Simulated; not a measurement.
# Trial structures of MoW: starts and ends

Method: DFT PBE, scalar-relativistic, plane waves, PAW. All cells share a 420 eV cutoff and Γ-centred k meshes spaced at most about 0.3 Å⁻¹ (about 0.25 or finer for metals, 2π included). No spin polarisation in the final relaxations.

Each guess was relaxed in cell and atoms at zero pressure, within the symmetry of its start. These are static total energies at zero pressure. Coordination counts all near atoms (those within 1.25 times the shortest distance at each site; a plus sign parts nearer from farther groups).

| guess | made from | start group | V start (Å³/atom) | end group | V end (Å³/atom) | coordination at the end | gap on mesh (eV) | E over the lowest end (meV/atom) |
| --- | --- | --- | --- | --- | --- | --- | --- | --- |
| 1 | random cell | Fd-3m | 16.9 | Fd-3m (NaTl (B32)) | 16.0 | Mo 8+6, W 8+6 | 0 | 7 |
| 2 | NaBr type | Fm-3m | 16.7 | ? | ? | ? | ? | ? |
| 3 | GaTc type | P-6m2 | 14.3 | P-6m2 | 16.3 | Mo 12, W 12 | 0 | 481 |
| 4 | MgRh type | Pm-3m | 17.2 | Pm-3m (caesium chloride) | 16.0 | Mo 8+6, W 8+6 | 0 | 0 |

Guess 2 as it starts:

```cif
data_structure
_symmetry_space_group_name_H-M 'Fm-3m'
_symmetry_Int_Tables_number 225
_cell_length_a 5.1169
_cell_length_b 5.1169
_cell_length_c 5.1169
_cell_angle_alpha 90.000
_cell_angle_beta 90.000
_cell_angle_gamma 90.000
_cell_volume 133.97
loop_
_atom_site_label
_atom_site_type_symbol
_atom_site_symmetry_multiplicity
_atom_site_Wyckoff_symbol
_atom_site_fract_x
_atom_site_fract_y
_atom_site_fract_z
_atom_site_occupancy
Mo1 Mo 4 b 0.50000 0.00000 0.00000 1
W1 W 4 a 0.00000 0.00000 0.00000 1
```

Question: Fill in the missing row: what does this guess relax into, and where does it rank?

Answer: It ends in the rock salt type, space group Fm-3m (No. 225), with a = 5.238 Å, 18.0 Å³/atom and no gap. It lies 1.32 eV/atom over the lowest end, above guess 3 and so the highest of the set. Counting all near atoms, this end has Mo 6, W 6 and the lowest (guess 4) has Mo 8+6, W 8+6.

```cif
data_structure
_symmetry_space_group_name_H-M 'Fm-3m'
_symmetry_Int_Tables_number 225
_cell_length_a 5.2377
_cell_length_b 5.2377
_cell_length_c 5.2377
_cell_angle_alpha 90.000
_cell_angle_beta 90.000
_cell_angle_gamma 90.000
_cell_volume 143.69
loop_
_atom_site_label
_atom_site_type_symbol
_atom_site_symmetry_multiplicity
_atom_site_Wyckoff_symbol
_atom_site_fract_x
_atom_site_fract_y
_atom_site_fract_z
_atom_site_occupancy
Mo1 Mo 4 b 0.50000 0.00000 0.00000 1
W1 W 4 a 0.00000 0.00000 0.00000 1
```

Energies over the elements count from the elements' standard structures at the same level, with no fitted energy shifts.

Question: Is the lowest end bound against the elements?

Answer: Too close to call: its formation energy is −0.01 eV/atom. The formation energy is too near zero to say whether this cell lies below the elements.

For metals, differences of a few meV/atom aren't resolved. These runs have no spin–orbit coupling, which can matter for W. Cells relaxed within their symmetry can be saddle points. A lower structure may well exist outside this small set. Some candidate types were left out of the draw beforehand, so a known form may be missing.

Cost: 4 of the runs behind this (PBE cell relaxation; inputs of 2 to 4 atoms) took 80 s to 8.8 min of wall time each, on one thread of Intel Xeon at 2.5 GHz (Skylake/Cascade Lake). Launch command: `dft run input.yaml --threads 1 --pin off --max-ram 2560MiB --backend cpu --events-out ev --progress --plain --runs-dir out`. The hosts were shared, so the times are rough. The program was a development build.
